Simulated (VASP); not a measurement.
# Settings for H₂Te: excited state by fixed occupations

H₂Te, molecule in box, 3 atoms in the cell. PBE, excited states by fixed occupations; PAW potentials Te, H (PBE set). VASP 6.6.1.

Wanted: vertical excitation within 0.03 eV; triplet within 0.03 eV.

Electron moved: highest filled to lowest empty level.

POSCAR of the starting run:
```
TeH2
1.0
    9.4210000000      0.0000000000      0.0000000000
    0.0000000000     10.2190000000      0.0000000000
    0.0000000000      0.0000000000      9.4040000000
Te H
1 2
Direct
    0.5753986000      0.4350689400      0.5420122500
    0.5406555800      0.5939056500      0.5427672200
    0.4246014000      0.4060943500      0.4572327800
```

The series start from Algorithm at fixed occupations: Damped, LDIAG false; Cutoff (eV): 430; SCF threshold (eV): 1e-5; Vacuum (Å): 8. Each series keeps the choices made before it, and each single choice may use up half of a tolerance. Times cover all steps of a run.

## Algorithm at fixed occupations

| Algorithm at fixed occupations | Vertical excitation (eV) | Triplet (eV) | Time (s) |
|---|---|---|---|
| Damped, LDIAG false | 3.875 | 3.732 | 50 |
| All, LDIAG false | 3.875 | 3.732 | 57 |
| VeryFast, LDIAG false | 3.875 | 3.732 | 66 |
| Normal | 3.875 | 3.732 | 71 |

Chosen: Damped, LDIAG false; no other choice that stays within half of the tolerance saves 30 % of the time.

## Cutoff (eV)

| Cutoff (eV) | Vertical excitation (eV) | Triplet (eV) |
|---|---|---|
| 300 | 3.880 | 3.738 |
| 360 | 3.876 | 3.734 |
| 430 | 3.875 | 3.732 |
| 520 | 3.874 | 3.732 |
| 650 (reference) | 3.874 | 3.731 |

Chosen: 300, the loosest value from which every tighter one stays within half of the tolerance.

## SCF threshold (eV)

| SCF threshold (eV) | Vertical excitation (eV) | Triplet (eV) |
|---|---|---|
| 0.0001 | 3.880 | 3.738 |
| 1e-5 | 3.880 | 3.738 |
| 1e-6 (reference) | 3.880 | 3.738 |

Chosen: 0.0001.

## Vacuum (Å)

| Vacuum (Å) | Vertical excitation (eV) | Triplet (eV) |
|---|---|---|
| 6 | 3.801 | 3.661 |
| 8 | 3.880 | 3.738 |
| 10 | 3.893 | 3.750 |
| 12 (reference) | 3.896 | 3.753 |

Chosen: 10.

## All choices together

| Input | Vertical excitation (eV) | Triplet (eV) |
|---|---|---|
| fixed occupations from random orbitals, ALGO = Normal, at the starting cutoff and vacuum (naive) | 3.875 | 3.732 |
| chosen settings | 3.893 | 3.750 |
| reference settings throughout | 3.890 | 3.746 |

The tolerance is met.

## The input

INCAR.step1:
```
PREC     = Accurate       # precision mode
ENCUT    = 300            # plane-wave cutoff, eV
EDIFF    = 1E-4           # SCF threshold, eV
NELM     = 200            # most SCF steps
ALGO     = Normal         # electronic algorithm
ISMEAR   = 0              # smearing method
SIGMA    = 0.01           # smearing width, eV
LREAL    = False          # projectors in reciprocal space
LASPH    = True           # aspherical terms in the spheres
LMAXMIX  = 4              # l up to which the mixer works
LORBIT   = 11             # projections on sites
LWAVE    = True           # write WAVECAR
LCHARG   = False          # write CHGCAR
GGA      = PE             # functional
ISYM     = 0            
ISPIN    = 2              # spin polarisation
MAGMOM   = 3*0            # initial moments
NBANDS   = 12             # bands
NUPDOWN  = 0              # fixed moment
```

INCAR.step2, as INCAR.step1 but for:
```
- NELM = 200
- ALGO = Normal
- ISMEAR = 0
- LWAVE = True
- NUPDOWN = 0
+ NELM = 300
+ ALGO = Damped
+ ISMEAR = -2
+ LWAVE = False
+ ISTART = 1
+ TIME = 0.4
+ LDIAG = False
+ FERWE = 4*1 8*0
+ FERDO = 3*1 1*0 1*1 7*0
```

INCAR.step3, as INCAR.step2 but for:
```
- FERWE = 4*1 8*0
- FERDO = 3*1 1*0 1*1 7*0
+ FERWE = 5*1 7*0
+ FERDO = 3*1 9*0
```

KPOINTS:
```
k-points
0
Gamma
  1 1 1
```

POSCAR:
```
TeH2
1.0
   11.4210000000      0.0000000000      0.0000000000
    0.0000000000     12.2190000000      0.0000000000
    0.0000000000      0.0000000000     11.4040000000
Te H
1 2
Direct
    0.5621946300      0.4456965600      0.5346445200
    0.5335358900      0.5785356000      0.5352670900
    0.4378053700      0.4214644000      0.4647329100
```

Commands (each step's output is kept before the next begins):
```
cat potpaw_PBE.64/Te/POTCAR potpaw_PBE.64/H/POTCAR > POTCAR
cp INCAR.step1 INCAR
mpirun -np 4 vasp_gam > vasp.out
cp WAVECAR WAVECAR.0
cp INCAR.step2 INCAR
mpirun -np 4 vasp_gam > vasp.out
cp WAVECAR.0 WAVECAR
cp INCAR.step3 INCAR
mpirun -np 4 vasp_gam > vasp.out
```

The naive input happens to agree within the tolerance here, in 68 s.

Limits: The excited determinant mixes singlet and triplet.

The chosen input took VASP 6.6.1 49 s on 4 cores (AMD EPYC 7R13 (Zen 3)), a shared host.
